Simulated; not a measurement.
**Stability checks on a candidate for Al5Co3Ru2**

It was reached by relaxing an invented guess, and it needn't be the stable form of this composition.

The calculation used an electronic-structure code, DFT PBE, scalar-relativistic, plane waves, PAW. The final run on the 10-atom cell used 420 eV, a Γ-centred 12×12×4 mesh, 0.10 eV smearing and no spin polarisation.

```cif
data_structure
_symmetry_space_group_name_H-M 'P 1'
_symmetry_Int_Tables_number 1
_cell_length_a 2.9235
_cell_length_b 2.9235
_cell_length_c 14.5708
_cell_angle_alpha 90.000
_cell_angle_beta 90.000
_cell_angle_gamma 90.000
_cell_volume 124.54
loop_
_atom_site_label
_atom_site_type_symbol
_atom_site_fract_x
_atom_site_fract_y
_atom_site_fract_z
_atom_site_occupancy
Al1 Al 0.00000 0.00000 0.90245 1
Al2 Al 0.00000 0.00000 0.09755 1
Al3 Al 0.00000 0.00000 0.30548 1
Al4 Al 0.00000 0.00000 0.50000 1
Al5 Al 0.00000 0.00000 0.69452 1
Co1 Co 0.50000 0.50000 0.00000 1
Co2 Co 0.50000 0.50000 0.40446 1
Co3 Co 0.50000 0.50000 0.59554 1
Ru1 Ru 0.50000 0.50000 0.20190 1
Ru2 Ru 0.50000 0.50000 0.79810 1
```

Formation energies are uncorrected and refer to the elements' standard structures at the same level.

Task: These tests were run: energy against the elements; phonons at Γ. What do they show?

Result:

| test | result |
| --- | --- |
| energy against the elements | −0.60 eV/atom |
| phonons at Γ | lowest optical mode 88 cm⁻¹ |

It fails none of these tests. Other phases of the system weren't compared here, so this isn't yet thermodynamic stability. Phonons away from Γ weren't computed.

Trial moments died out on the coarse mesh, so the last step has no spin; another magnetic start might hold. The run for the phonons used a 12×12×4 k mesh and Fermi–Dirac smearing of 0.15 eV.

Wall times, where recorded: PBE single point (10 atoms), 43 s; PBE cell relaxation (3 runs, 10 atoms), 1.8 to 2.6 min each; PBE phonon run, 16 min. They ran on 4 threads of Intel Xeon at 2.5 GHz (Skylake/Cascade Lake). Launch command: `dft run input.yaml --threads 4 --pin off --max-ram 8192MiB --backend cpu --events-out ev --progress --plain --runs-dir out`. The times give a sense of scale, and aren't a controlled comparison. The hosts were shared with other jobs. The program was a development build.
